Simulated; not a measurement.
Level of theory: DFT PBE, scalar-relativistic, plane waves, PAW. Settings: cutoff 420 eV, Γ-centred meshes spaced at most about 0.3 Å⁻¹, and about 0.25 Å⁻¹ or finer for metals (2π included), Gaussian smearing. No spin polarisation.

Temperature and zero-point effects are left out.

Two relaxed structures of Ge7P:

A. Space group P-43m (No. 215), cubic, a = 5.757 Å. Ge on a site of symmetry -42m has 4 Ge at 2.50 Å; around Ge on a site of symmetry 3m lie 1 P at 2.48 Å and 3 Ge at 2.50 Å; around P lie 4 Ge at 2.48 Å.

B. Space group R-3m (No. 166), trigonal, a = 7.995 Å, c = 20.626 Å. Ge on a site of symmetry 3m has 4 Ge at 2.47–2.53 Å; Ge on a site of symmetry m has 4 Ge at 2.47–2.54 Å; Ge on a second site of symmetry m has 1 P at 2.39 Å and 3 Ge at 2.49–2.51 Å; around P lie 3 Ge at 2.39 Å and 1 P at 2.84 Å.

Task: Which would you expect to be lower, and how large is the difference?

Result: They are level within the accuracy (6 meV/atom apart, with B the lower in these runs). A has Ge and P ordered on diamond sites, space group P-43m (No. 215), 23.8 Å³/atom and no gap on its mesh; B has Ge and P ordered on diamond sites, space group R-3m (No. 166), 23.8 Å³/atom and no gap. Counting Ge atoms around P (those within 1.25 times the shortest such distance or 1.15 times the sum of covalent radii, 1.27 where that leaves under three), A has P 4 and B has P 3. A and B both hold Ge–Ge bonds in all directions. Even the lower one lies +0.06 eV/atom against the reference forms of the elements (uncorrected), so neither is stable at this level. Both come from invented guesses. The lowest form computed isn't among them: it has space group P-3m1 (No. 164), 22.9 Å³/atom and lies 28 meV/atom below the best shown.

For metals, differences of a few meV/atom aren't resolved. Cells relaxed within their symmetry can be saddle points. Some structure types and database cells were kept out of the candidates from the start, so a known form may be missing.
